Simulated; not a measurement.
**³³S NMR of the central transition in SnS₂ at a changed volume**

Cell: an entry of the Crystallography Open Database (COD), relaxed with PBE at fixed cell and then changed (volume scaled by 0.98, ions relaxed).

```yaml
crystal:
  lattice:
    - [3.58080, 0.00000, 0.00000]
    - [-1.79040, 3.10107, 0.00000]
    - [0.00000, 0.00000, 5.42335]
  atoms:
    - { symbol: Sn, position: [0.00000, 0.00000, 0.00000] }
    - { symbol: S, position: [0.66667, 0.33333, 0.72605] }
    - { symbol: S, position: [0.33333, 0.66667, 0.27395] }
```

Atoms are numbered from 1 in the order listed; like atoms form one site, named after its first atom.

Computed with an electronic-structure code: DFT, PBE, plane waves and PAW, scalar-relativistic, 420 eV cutoff, Γ-centred 14×14×8 k-points, Fermi–Dirac smearing 0.02 eV.

³³S has I = 3/2 and Q = -69.40 mb (Pyykkö 2018); at 23.5 T its Larmor frequency is ν₀ = 76.9 MHz. Only the quadrupole interaction is simulated: positions count from each site's isotropic chemical shift, and shift anisotropy, dipolar and J coupling are left out.

(1) What does the ³³S spectrum (static powder) show for each site?

## Answers

(1) 

| site | first shell | C_Q (MHz) | η | P_Q (MHz) | δ_QIS (ppm) | breadth (kHz) |
| --- | --- | --- | --- | --- | --- | --- |
| S | 3 Sn at 2.55 Å | 4.96 | 0.00 | 4.96 | -104 | 41.7 |

δ_QIS = −(ν_Q²/30ν₀²)[I(I+1) − 3/4](1 + η²/3) × 10⁶ ppm with ν_Q = 3|C_Q|/[2I(2I−1)]; it falls as 1/B₀² in ppm, and the breadth as 1/B₀ in kHz.

An axis of threefold or higher order runs through S, so V_zz lies along it and η is zero.

Without spin–orbit coupling (the program notes it for Sn) the gradients can shift by some per cent, and by up to a factor of two, as the program warns. At this changed cell the PBE pressure is 9 GPa.

The relaxation (3 steps) took 16 s of wall time (16 s of CPU time) and 0.56 GiB at its peak, on 1 thread of Intel Xeon 6975P-C (Granite Rapids) (x86_64; 16 cores open to the job, memory cap 3.0 GiB, no GPU), a shared host with a load of 0.6 a core.
